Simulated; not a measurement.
Level of theory: DFT PBE, scalar-relativistic, plane waves, PAW. Settings: cutoff 420 eV, Γ-centred meshes spaced at most about 0.3 Å⁻¹ (2π included), Gaussian smearing. No spin polarisation.

Temperature and zero-point effects are left out.

Question: Which of these relaxed structures of Be3Se2O is the lowest in energy?
A.

```cif
data_structure
_symmetry_space_group_name_H-M 'P1'
_symmetry_Int_Tables_number 1
_cell_length_a 5.3013
_cell_length_b 5.3013
_cell_length_c 13.4384
_cell_angle_alpha 86.951
_cell_angle_beta 89.300
_cell_angle_gamma 60.006
_cell_volume 326.58
loop_
_atom_site_label
_atom_site_type_symbol
_atom_site_symmetry_multiplicity
_atom_site_Wyckoff_symbol
_atom_site_fract_x
_atom_site_fract_y
_atom_site_fract_z
_atom_site_occupancy
Be1 Be 1 a 0.69360 0.00846 0.90450 1
Be2 Be 1 a 0.72596 0.99145 0.40493 1
Be3 Be 1 a 0.98383 0.29872 0.90453 1
Be4 Be 1 a 0.01617 0.28178 0.40490 1
Be5 Be 1 a 0.27403 0.71823 0.90452 1
Be6 Be 1 a 0.30642 0.70136 0.40493 1
Se1 Se 1 a 0.31333 0.35439 0.82551 1
Se2 Se 1 a 0.35337 0.31228 0.48390 1
Se3 Se 1 a 0.65431 0.66255 0.98352 1
Se4 Se 1 a 0.67900 0.67076 0.32588 1
O1 O 1 a 0.98382 0.00847 0.90451 1
O2 O 1 a 0.01616 0.99155 0.40487 1
```

B.

```cif
data_structure
_symmetry_space_group_name_H-M 'P-62m'
_symmetry_Int_Tables_number 189
_cell_length_a 5.7737
_cell_length_b 5.7737
_cell_length_c 5.4014
_cell_angle_alpha 90.000
_cell_angle_beta 90.000
_cell_angle_gamma 120.000
_cell_volume 155.93
loop_
_atom_site_label
_atom_site_type_symbol
_atom_site_symmetry_multiplicity
_atom_site_Wyckoff_symbol
_atom_site_fract_x
_atom_site_fract_y
_atom_site_fract_z
_atom_site_occupancy
Be1 Be 3 f 0.73138 0.00000 0.00000 1
Se1 Se 2 c 0.33333 0.66667 0.00000 1
O1 O 1 a 0.00000 0.00000 0.00000 1
```

Answer: A. The other, B, lies 69 meV/atom higher. Forms: A P1; B P-62m. Counting O or Se atoms around Be (for each partner element, those within 1.25 times its shortest distance or 1.15 times the sum of covalent radii, where it is the nearest in units of that sum or under 1.3): A has Be 3; B has Be 3. Origin: A, invented, then shaken at random and relaxed again; B, invented.

Weakly bound directions are ill-defined at this level, which has no dispersion term (P1, P-62m), and this can change margins and order among such cells. Cells relaxed within their symmetry can be saddle points. Some types were kept out of the candidates beforehand, so the set may lack a known form.
